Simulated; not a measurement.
# MoWS4: the cost of one run

Method: DFT LDA+U (U = 4 eV, J = 0.7 eV on Mo d, W d), plane waves, PAW, no spin–orbit coupling unless a run says so.

### Step 1. Starting point

Symmetry: P3m1, No. 156, trigonal system. The conventional cell has a = 3.185 Å, b = 3.185 Å, c = 21.614 Å, α = 90.00°, β = 90.00°, γ = 120.00°. Mo (site symmetry 3m) has 6 S at 2.41 Å as nearest neighbours. S (site symmetry 3m) has 3 W at 2.41 Å as nearest neighbours. S (site symmetry 3m) has 3 Mo at 2.41 Å as nearest neighbours. W (site symmetry 3m) is surrounded by 6 S at 2.41 Å.

Coordinates:

```cif
data_structure
_symmetry_space_group_name_H-M 'P 1'
_symmetry_Int_Tables_number 1
_cell_length_a 3.1849
_cell_length_b 3.1849
_cell_length_c 21.6141
_cell_angle_alpha 90.000
_cell_angle_beta 90.000
_cell_angle_gamma 120.000
_cell_volume 189.87
loop_
_atom_site_label
_atom_site_type_symbol
_atom_site_fract_x
_atom_site_fract_y
_atom_site_fract_z
_atom_site_occupancy
Mo1 Mo 0.33333 0.66667 0.15108 1
S1 S 0.33333 0.66667 0.52290 1
S2 S 0.66667 0.33333 0.07936 1
S3 S 0.66667 0.33333 0.22283 1
S4 S 0.33333 0.66667 0.37864 1
W1 W 0.66667 0.33333 0.45079 1
```

Magnetic order typed: opposed in the cell.

An earlier series on this cell reached its lowest free state from «random orbitals: fully mixed, first filling», perhaps among other starts (it ended without moments).

### Step 2. Random orbitals: single harmonics, second filling

File input.yaml:

```yaml
crystal:
  lattice:
    - [3.18488881, 0.0, 0.0]
    - [-1.5924444, 2.75819462, 0.0]
    - [0.0, 0.0, 21.61407786]
  atoms:
    - { symbol: Mo, position: [0.3333333333, 0.6666666667, 0.15108382], spin: 1.0 }
    - { symbol: S, position: [0.3333333333, 0.6666666667, 0.52289728] }
    - { symbol: S, position: [0.6666666667, 0.3333333333, 0.07936176] }
    - { symbol: S, position: [0.6666666667, 0.3333333333, 0.22283273] }
    - { symbol: S, position: [0.3333333333, 0.6666666667, 0.37864326] }
    - { symbol: W, position: [0.6666666667, 0.3333333333, 0.45078614], spin: -1.0 }
basis:
  ecutwfc: 420
  ecutrho_ratio: 4
kpoints:
  mp_grid: { grid: [7, 7, 1] }
hamiltonian:
  xc: lda
  hubbard:
    sites:
      - { site: 0, l: d, u: 4.0, j: 0.7, starting_ns: [{ spin: up, occupation_matrix: s0up }, { spin: down, occupation_matrix: s0down }] }
      - { site: 5, l: d, u: 4.0, j: 0.7, starting_ns: [{ spin: up, occupation_matrix: s5up }, { spin: down, occupation_matrix: s5down }] }
    occupation_matrices:
      s0up:
        matrix:
          - [0.97, 0.0, 0.0, 0.0, 0.0]
          - [0.0, 0.02, 0.0, 0.0, 0.0]
          - [0.0, 0.0, 0.02, 0.0, 0.0]
          - [0.0, 0.0, 0.0, 0.02, 0.0]
          - [0.0, 0.0, 0.0, 0.0, 0.97]
      s0down:
        matrix:
          - [0.02, 0.0, 0.0, 0.0, 0.0]
          - [0.0, 0.02, 0.0, 0.0, 0.0]
          - [0.0, 0.0, 0.02, 0.0, 0.0]
          - [0.0, 0.0, 0.0, 0.97, 0.0]
          - [0.0, 0.0, 0.0, 0.0, 0.02]
      s5up:
        matrix:
          - [0.02, 0.0, 0.0, 0.0, 0.0]
          - [0.0, 0.02, 0.0, 0.0, 0.0]
          - [0.0, 0.0, 0.02, 0.0, 0.0]
          - [0.0, 0.0, 0.0, 0.02, 0.0]
          - [0.0, 0.0, 0.0, 0.0, 0.02]
      s5down:
        matrix:
          - [0.97, 0.0, 0.0, 0.0, 0.0]
          - [0.0, 0.02, 0.0, 0.0, 0.0]
          - [0.0, 0.0, 0.02, 0.0, 0.0]
          - [0.0, 0.0, 0.0, 0.02, 0.0]
          - [0.0, 0.0, 0.0, 0.0, 0.02]
    ns_hold: until_converged
scf:
  occupations: { method: gaussian, width: 0.05 }
  lower_state_search: "off"
  max_iter: 150
output:
  forces: true
  stress: true
  eigenvalues: true
  populations: true
  hubbard: { sites: [{ site: 0, l: d }, { site: 5, l: d }] }
magnetization:
  spin_polarized: true
```

The typed matrices put 0.97 on the chosen orbitals and 0.02 on the others, and are held until the SCF converges, then released.

The run is started by

```console
$ dft run input.yaml --threads 4 --pin off --max-ram 6144MiB --backend cpu --events-out ev --progress --plain --runs-dir out
```

Q: Estimate wall time and peak memory on 4 threads of Arm Neoverse V1, shared host.

About 40 s, with a peak of 0.61 GiB.
